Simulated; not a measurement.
NiF3: which spin order is lowest?

All numbers below come from an electronic-structure code, DFT PBE, scalar-relativistic, plane waves, PAW. All cells share a 420 eV cutoff and Γ-centred k meshes spaced about 0.3 Å⁻¹ or finer (0.25 for metals, 2π included). Collinear spin where magnetic atoms keep a moment.

The cell below was relaxed from parallel moments. Cell and atoms were then relaxed again from each of the other starts listed; signs follow the order of the atoms, and wave vectors are in units of this cell's reciprocal vectors.

```yaml
crystal:
  lattice:
    - [-2.57137, 2.57137, 3.76051]
    - [2.57137, -2.57137, 3.76051]
    - [2.57137, 2.57137, -3.76051]
  atoms:
    - { symbol: Ni, position: [0.00000, 0.00000, 0.00000] }
    - { symbol: Ni, position: [0.50000, 0.50000, 0.00000] }
    - { symbol: F, position: [0.68301, 0.18301, 0.86602] }
    - { symbol: F, position: [0.18301, 0.31699, 0.50000] }
    - { symbol: F, position: [0.31699, 0.81699, 0.13398] }
    - { symbol: F, position: [0.81699, 0.68301, 0.50000] }
    - { symbol: F, position: [0.25000, 0.25000, 0.00000] }
    - { symbol: F, position: [0.75000, 0.75000, 0.00000] }
```

A. opposed moments in the cell: ↑ ↓ · · · · · ·
B. parallel moments
C. no spin polarisation

**Question.** Which order is lowest, and what are the energies and moments?

**Answer.** A and B end in one state (ferromagnetic moments up to 0.8 μB), which is lowest, 17 meV/atom under the next.

| start | ends with | ΔE (meV/atom) | largest site moment (μB) | net moment (μB/atom) | V (Å³/atom) | gap on mesh (eV) | group |
| --- | --- | --- | --- | --- | --- | --- | --- |
| A | ferromagnetic | 0 | 0.79 | 0.24 | 12.43 | 0.00 | I4/mcm |
| B | ferromagnetic | 0 | 0.79 | 0.24 | 12.43 | 0.00 | I4/mcm |
| C | no moments | 17 | 0.00 | 0.00 | 12.31 | 0.00 | I4/mcm |

Only these collinear orders were computed.

For metals, differences of a few meV/atom aren't resolved. In such compounds of Ni a zero gap at this level may well be an artefact, since no Hubbard U is applied.

Run times: 3 of the runs behind this (PBE cell relaxation; inputs of 8 atoms) needed 92 s to 4.3 min of wall time each, on one thread of Intel Xeon at 2.7 GHz. Launch command: `dft run input.yaml --threads 1 --pin off --max-ram 2560MiB --backend cpu --events-out ev --progress --plain --runs-dir out`. The hosts were shared, and the program was a development build.
